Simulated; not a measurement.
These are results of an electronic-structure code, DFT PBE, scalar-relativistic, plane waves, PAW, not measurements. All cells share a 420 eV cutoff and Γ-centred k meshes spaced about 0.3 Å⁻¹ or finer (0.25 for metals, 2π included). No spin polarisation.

All energies are static (0 K, no zero-point motion).

Two forms of Pd₃PtSe₄ were relaxed alike.

A.

```cif
data_structure
_symmetry_space_group_name_H-M 'P4_2/m'
_symmetry_Int_Tables_number 84
_cell_length_a 6.8266
_cell_length_b 6.8266
_cell_length_c 7.0096
_cell_angle_alpha 90.000
_cell_angle_beta 90.000
_cell_angle_gamma 90.000
_cell_volume 326.66
loop_
_atom_site_label
_atom_site_type_symbol
_atom_site_symmetry_multiplicity
_atom_site_Wyckoff_symbol
_atom_site_fract_x
_atom_site_fract_y
_atom_site_fract_z
_atom_site_occupancy
Pd1 Pd 4 j 0.25622 0.52852 0.50000 1
Pd2 Pd 2 c 0.00000 0.50000 0.00000 1
Pt1 Pt 2 e 0.00000 0.00000 0.75000 1
Se1 Se 8 k 0.19352 0.30522 0.77247 1
```

B.

```cif
data_structure
_symmetry_space_group_name_H-M 'P4_2/m'
_symmetry_Int_Tables_number 84
_cell_length_a 6.8422
_cell_length_b 6.8422
_cell_length_c 7.0228
_cell_angle_alpha 90.000
_cell_angle_beta 90.000
_cell_angle_gamma 90.000
_cell_volume 328.78
loop_
_atom_site_label
_atom_site_type_symbol
_atom_site_symmetry_multiplicity
_atom_site_Wyckoff_symbol
_atom_site_fract_x
_atom_site_fract_y
_atom_site_fract_z
_atom_site_occupancy
Pd1 Pd 4 j 0.25874 0.53190 0.50000 1
Pd2 Pd 2 e 0.00000 0.00000 0.75000 1
Pt1 Pt 2 c 0.00000 0.50000 0.00000 1
Se1 Se 8 k 0.19236 0.30887 0.77236 1
```

Problem. Which placement of the atoms is lower in energy, and by how much?

Solution. They are level within the accuracy (4 meV/atom apart, with B the lower in these runs). The two share one framework of sites and differ in which element sits where. A has space group P4_2/m (No. 84), 20.4 Å³/atom and no gap on its mesh; B has space group P4_2/m (No. 84), 20.5 Å³/atom and no gap. Counting Se atoms around Pd and Pt (those within 1.25 times the shortest such distance or 1.15 times the sum of covalent radii), A and B both have Pd 4, Pt 4. Both come from trial cells of a structure search.

These runs have no spin–orbit coupling, which can matter for Pt. The zero gap of P4_2/m at 20.4 Å³/atom, P4_2/m at 20.5 Å³/atom may come from the functional, which often closes small gaps, or the cell may be a true semimetal. Trial moments fell under 0.15 μB along the way in P4_2/m; another start might hold them. With atoms moved at random, B came back. A had no clear such test and can be a saddle point.

Wall times with 16 atoms in the input, where recorded: PBE single point (4 runs), 83 to 91 s each; PBE cell relaxation (2 runs), 4 to 4.1 min each. They ran on one thread of AMD EPYC 9R45 (Zen 5). Launch command: `dft run input.yaml --threads 1 --pin off --max-ram 2560MiB --backend cpu --events-out ev --progress --plain --runs-dir out`. The times give a sense of scale, and aren't a controlled comparison. The hosts were shared with other jobs. The program was a development build.
